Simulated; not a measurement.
# In4Se4 sheet: levels of theory

The task, for In4Se4 sheet: compare levels of theory; the runs are relaxing the atoms and single point.

Computed with an electronic-structure code (DFT LDA, scalar-relativistic, plane waves, PAW, and further levels as typed in the inputs, unless a step's input says otherwise).

**1. The starting structure**

It takes space group P3m1 (No. 156, trigonal). Conventional cell: a = 4.000 Å, b = 4.000 Å, c = 31.700 Å, α = 90.00°, β = 90.00°, γ = 120.00°. Around Se (site symmetry 3m) lie 3 In at 2.65 Å. In (site symmetry 3m) is surrounded by 3 Se at 2.65 Å and 1 In at 2.79 Å.

Coordinates:

```cif
data_structure
_symmetry_space_group_name_H-M 'P3m1'
_symmetry_Int_Tables_number 156
_cell_length_a 4.0000
_cell_length_b 4.0000
_cell_length_c 31.7000
_cell_angle_alpha 90.000
_cell_angle_beta 90.000
_cell_angle_gamma 120.000
_cell_volume 439.25
loop_
_atom_site_label
_atom_site_type_symbol
_atom_site_symmetry_multiplicity
_atom_site_Wyckoff_symbol
_atom_site_fract_x
_atom_site_fract_y
_atom_site_fract_z
_atom_site_occupancy
Se1 Se 1 b 0.33333 0.66667 0.28391 1
In1 In 1 a 0.00000 0.00000 0.32476 1
In2 In 1 a 0.00000 0.00000 0.41278 1
Se2 Se 1 b 0.33333 0.66667 0.45363 1
Se3 Se 1 a 0.00000 0.00000 0.54637 1
In3 In 1 c 0.66667 0.33333 0.58722 1
In4 In 1 c 0.66667 0.33333 0.67524 1
Se4 Se 1 a 0.00000 0.00000 0.71609 1
```

**2. Relaxing the atoms: In4Se4 sheet, no spin**

File input.yaml:

```yaml
crystal:
  lattice:
    - [4.0, 0.0, 0.0]
    - [-2.0, 3.4641016151, 0.0]
    - [0.0, 0.0, 31.7]
  atoms:
    - { symbol: Se, position: [0.3333333333, 0.6666666667, 0.2839116719] }
    - { symbol: In, position: [0.0, 0.0, 0.3247634069] }
    - { symbol: In, position: [0.0, 0.0, 0.4127760252] }
    - { symbol: Se, position: [0.3333333333, 0.6666666667, 0.4536277603] }
    - { symbol: Se, position: [0.0, 0.0, 0.5463722397] }
    - { symbol: In, position: [0.6666666667, 0.3333333333, 0.5872239748] }
    - { symbol: In, position: [0.6666666667, 0.3333333333, 0.6752365931] }
    - { symbol: Se, position: [0.0, 0.0, 0.7160883281] }
  periodic: [true, true, false]
scf:
  occupations: { method: gaussian, width: 0.02 }
  n_extra_bands: 6
output:
  forces: true
  stress: false
  write_density: true
  write_potential: true
  elf: true
  volumetric_format: npy
kpoints:
  mp_grid: { grid: [12, 12, 1] }
hamiltonian:
  xc: lda
relax:
  f_tol: 0.005
  max_steps: 100
```

Started as:

```bash
dft run input.yaml --threads 8 --pin off --max-ram 24576MiB --backend cpu --events-out ev --progress --plain --runs-dir out
```

The log of the run, shortened:

```text
Warning: crystal.periodic: the lattice vector that does not repeat stood 0.000° off the slab's normal, 31.700 Å along it as the deck builds it. The run solves the slab on a vector along the normal, 51.200 Å long, with every atom where it was (on the deck's vector they left 18.00 Å outside [...]
Warning: RAYON_NUM_THREADS=8 ignored (pool sized by the plan → 8); use --threads N
[...]
scf.n_extra_bands = 6 over 58 filled bands (N_el = 116.0): the run solves 64 bands
[...]
Pseudopotentials: kind: paw
Pseudopotential: Se, paw, valence charge 16, recommended cutoff 420 eV (normal), Se.paw
Pseudopotential: In, paw, valence charge 13, recommended cutoff 420 eV (normal), In.paw
Functional definition: SPW92
[...]
Crystal: 8 atoms, lattice volume = 709.448 Å³
Basis set: ecut = 420 eV, 13983 PW (Γ)
Bands: 64, of which v1, the nominal top of the filled ones, is band 58 counted from 1 (57 counted from 0)
Symmetry: 6 space group operations
Space group: P3m1 (ITA 156), of the structure as read, at distance tolerance 8.9e-5 Å
k-points: 19 of 144 (time reversal used)
[...]
SCF iter   1: F=—  HF=-43365.349519 eV  |F-HF|=—  |Δ(HF+E_count)|=         —  Δρ=4.00e-3  dr2=2.23e-1  ethr=1.77e-3  ⟨swp⟩=10.2  Hψ=6056  notcnv=0
[...]
relax step   1: F+E_penalty+E_count = -43365.30552582 eV  Δ(F+E_penalty+E_count) = +0.000e0 eV  max|allowed force component| = 3.242e-1 eV/Å  Δτ_max = 0.0000 Å  (10 SCF iters, dr2 threshold 6.25e-7 eV, accepted)
[...]
relax step   4: F+E_penalty+E_count = -43365.34917253 eV  Δ(F+E_penalty+E_count) = -5.922e-3 eV  max|allowed force component| = 1.763e-2 eV/Å  Δτ_max = 0.0958 Å  (9 SCF iters, dr2 threshold 1.00e-7 eV, accepted)
[...]
WARN: The output density's exchange-correlation potential varies sharply where the density is thin. Do not read a vacuum level from v_tot or v_xc, or from such a field of the output density. On a cell that repeats whose density bears no net charge and no dipole along the vacuum's axis use [...]
SCF converged after 7 iterations
Free energy (F): -43365.349234 eV
[...]
E sigma→0 (E₀):  -43365.349234 eV
Fermi energy:    -5.304143 eV
[...]
--- Forces (eV/Å), atoms counted from 1 ---
  atom   1  Se     0.00000000     0.00000000     0.00027222
  atom   2  In     0.00000000    -0.00000000     0.00022552
  atom   3  In     0.00000000    -0.00000000    -0.00006084
  atom   4  Se     0.00000000     0.00000000    -0.00051024
  atom   5  Se     0.00000000     0.00000000     0.00063422
  atom   6  In     0.00000000    -0.00000000    -0.00000028
  atom   7  In     0.00000000    -0.00000000    -0.00028712
  atom   8  Se     0.00000000     0.00000000    -0.00029560
[...]
--- Band table (eV; the first three rows and the last of 19) ---
[...]
--- Relaxed structure (5 steps of the walk, 4 accepted, 0 SCFs on fresh bases) ---
  F+E_penalty+E_count = -43365.34923403 eV   max|allowed force component| = 6.370e-4 eV/Å
  cell:  # Å, volume = 709.4480 Å³
    - [3.9999999999782023, 0.0, 0.0]
    - [-1.9999999999891012, 3.4641016151188775, 0.0]
    - [0.0, 0.0, 51.20000000308]
  atoms:
    - { symbol: Se, position: [0.33333333333333337, 0.6666666666666669, 0.17947731333549746] }
    - { symbol: In, position: [-7.158367638785582e-34, -1.5069051662101528e-33, 0.20384629031195312] }
    - { symbol: In, position: [-1.9297004181354684e-33, -3.934632474723973e-33, 0.2574060906476356] }
    - { symbol: Se, position: [0.33333333333333337, 0.6666666666666669, 0.28187279629911344] }
    - { symbol: Se, position: [7.759011201267109e-34, 2.0142260446114185e-33, 0.33728482985858815] }
    - { symbol: In, position: [0.6666666666666667, 0.33333333333333337, 0.3617312381592851] }
    - { symbol: In, position: [0.6666666666666667, 0.33333333333333337, 0.41528620803602523] }
    - { symbol: Se, position: [1.4296060735649952e-33, 2.8481781734902118e-33, 0.4396577332029208] }
```

Wall time 97 s (8 threads of AMD EPYC 7R43 (Zen 3), shared host); peak memory 2.4 GiB.

Relaxation path:

```csv
step,energy from step 1 (eV/cell),largest force component (eV/Å)
1,0.0000,0.3242
2,0.0314,0.3502
3,-0.0377,0.0400
4,-0.0436,0.0176
5,-0.0437,0.0006
```

Step 1 is the start. Step 2 was tried and not accepted.

Density in a lattice plane of the grid's cell (edges 4.00 and 51.20 Å, at 0.000 of the third edge), which holds In and Se.

Ten even steps from '0' (0.00 e/Å³) to '9' (10.80 e/Å³):
```
000000
000000
000000
000000
000000
000000
000000
000000
000000
000000
500000
000000
200000
000000
610001
920002
000000
000000
000000
000000
```
Columns run along the first of these edges and rows up along the second, over one cell in 6 and 20 even steps from the bottom left corner. Atoms in the plane (fractional): In at (1.00, 0.20), In at (1.00, 0.26), Se at (0.00, 0.34), Se at (0.00, 0.44).

ELF in the same plane.

Ten even steps from ' ' (0.00) to '@' (0.82):
```
            
            
            
            
            
            
            
            
            
            
%%@@**  **@@
  ..--==--..
%%@@++::++@@
    ::**::  
  --::..::--
  ::--++--::
    ::==::  
            
            
            
```
Columns run along the first of these edges and rows up along the second, over one cell in 6 and 20 even steps from the bottom left corner. Atoms in the plane (fractional): In at (1.00, 0.20), In at (1.00, 0.26), Se at (0.00, 0.34), Se at (0.00, 0.44).

Both are smooth fields of the valence electrons: close to the nuclei they are not physical.

The highest ELF values outside the cores: 0.88 beside Se, off the lines to its neighbours, 1.0 Å from Se; 0.81 on the Se–In line, 0.9 Å from Se; 0.80 in the shell around Se, 0.8 Å from Se.

**3. Single point**

It takes the final geometry of step 2.

File input.yaml:

```yaml
crystal:
  lattice:
    - [4.0, 0.0, 0.0]
    - [-2.0, 3.4641016151, 0.0]
    - [0.0, 0.0, 51.2000000031]
  atoms:
    - { symbol: Se, position: [0.3333333333, 0.6666666667, 0.1794773133] }
    - { symbol: In, position: [0.0, 0.0, 0.2038462903] }
    - { symbol: In, position: [0.0, 0.0, 0.2574060906] }
    - { symbol: Se, position: [0.3333333333, 0.6666666667, 0.2818727963] }
    - { symbol: Se, position: [0.0, 0.0, 0.3372848299] }
    - { symbol: In, position: [0.6666666667, 0.3333333333, 0.3617312382] }
    - { symbol: In, position: [0.6666666667, 0.3333333333, 0.415286208] }
    - { symbol: Se, position: [0.0, 0.0, 0.4396577332] }
  periodic: [true, true, false]
scf:
  occupations: { method: gaussian, width: 0.01 }
  n_extra_bands: 6
output:
  eigenvalues: true
  eigenstates:
    kpoints:
      - [0.0, 0.0, 0.0]
      - [0.016667, 0.016667, 0.0]
      - [0.033333, 0.033333, 0.0]
      - [0.05, 0.05, 0.0]
      - [0.066667, 0.066667, 0.0]
      - [0.083333, 0.083333, 0.0]
      - [0.1, 0.1, 0.0]
      - [0.133333, 0.133333, 0.0]
      - [0.166667, 0.166667, 0.0]
      - [0.05, 0.0, 0.0]
      - [0.1, 0.0, 0.0]
      - [0.15, 0.0, 0.0]
    top_band: c3
    e_range: [-3, 4]
kpoints:
  mp_grid: { grid: [12, 12, 1] }
hamiltonian:
  xc: lda
```

Started as:

```bash
dft run input.yaml --threads 8 --pin off --max-ram 24576MiB --backend cpu --events-out ev --progress --plain --runs-dir out
```

The log of the run, shortened:

```text
[...]
NSCF: frozen V_eff on 12 k-points
SCF converged after 11 iterations
Free energy (F): -43365.349234 eV
[...]
E sigma→0 (E₀):  -43365.349234 eV
Fermi energy:    -5.304470 eV
[...]
--- Band table (eV; the first three rows and the last of 19) ---
[...]
```

It took 31 s on 8 threads of AMD EPYC 7R43 (Zen 3), shared host; peak memory 2.3 GiB.

**4. Single point: LDA with spin-orbit coupling**

It takes the final geometry of step 2.

input.yaml: that of step 3 with these lines changed.

```diff
@@ -17,3 +17,3 @@
   occupations: { method: gaussian, width: 0.01 }
-  n_extra_bands: 6
+  n_extra_bands: 8
 output:
@@ -40 +40,5 @@
   xc: lda
+  pseudopotentials: { kind: paw_fr }
+magnetization:
+  noncollinear: true
+  spin_orbit: true
```

Started as:

```bash
dft run input.yaml --threads 8 --pin off --max-ram 24576MiB --backend cpu --events-out ev --progress --plain --runs-dir out
```

The log of the run, shortened:

```text
Warning: RAYON_NUM_THREADS=8 ignored (pool sized by the plan → 8); use --threads N
scf.n_extra_bands = 8 over 116 filled bands (N_el = 116.0): the run solves 124 bands
[...]
Pseudopotentials: kind: paw_fr
Pseudopotential: Se, paw_fr, valence charge 16, recommended cutoff 420 eV (normal), Se.paw#standard-fr
Pseudopotential: In, paw_fr, valence charge 13, recommended cutoff 420 eV (normal), In.paw#standard-fr
[... 1 set-up line as earlier in the session ...]
[...]
non-collinear run that drives no moment, with spin-orbit: no starting moment large enough to seed its density (crystal.atoms[].spin), no starting occupations that ask for one, no magnetisation constraint and no magnetic field, so the semilocal B_xc is pinned to zero
Crystal: 8 atoms, lattice volume = 709.448 Å³
Basis set: ecut = 420 eV, 13983 PW (Γ)
Bands: 124, of which v1, the nominal top of the filled ones, is band 116 counted from 1 (115 counted from 0)
[...]
NSCF: frozen V_eff on 12 k-points
SCF converged after 11 iterations
Magnetization: |M| = 0.0000 μB,  M = (+0.0000, +0.0000, +0.0000) μB
Absolute magnetization: 0.0000 μB (∫|m|)
  site 0: m = (+0.0000, +0.0000, +0.0000) μB, |m| = 0.0000 μB  (R = 1.08 Å)
  site 1: m = (+0.0000, +0.0000, +0.0000) μB, |m| = 0.0000 μB  (R = 1.08 Å)
  site 2: m = (+0.0000, +0.0000, +0.0000) μB, |m| = 0.0000 μB  (R = 1.08 Å)
  site 3: m = (+0.0000, +0.0000, +0.0000) μB, |m| = 0.0000 μB  (R = 1.08 Å)
  site 4: m = (+0.0000, +0.0000, +0.0000) μB, |m| = 0.0000 μB  (R = 1.08 Å)
  site 5: m = (+0.0000, +0.0000, +0.0000) μB, |m| = 0.0000 μB  (R = 1.08 Å)
  site 6: m = (+0.0000, +0.0000, +0.0000) μB, |m| = 0.0000 μB  (R = 1.08 Å)
  site 7: m = (+0.0000, +0.0000, +0.0000) μB, |m| = 0.0000 μB  (R = 1.08 Å)
Free energy (F): -43373.341082 eV
[...]
E sigma→0 (E₀):  -43373.341082 eV
Fermi energy:    -5.284678 eV
[...]
--- Band table (eV; the first three rows and the last of 19) ---
[...]
```

Run time: 3.4 min. Hardware: 8 threads of AMD EPYC 7R43 (Zen 3), shared host; peak memory 12 GiB.

(Part 1 of 2 ends here.)
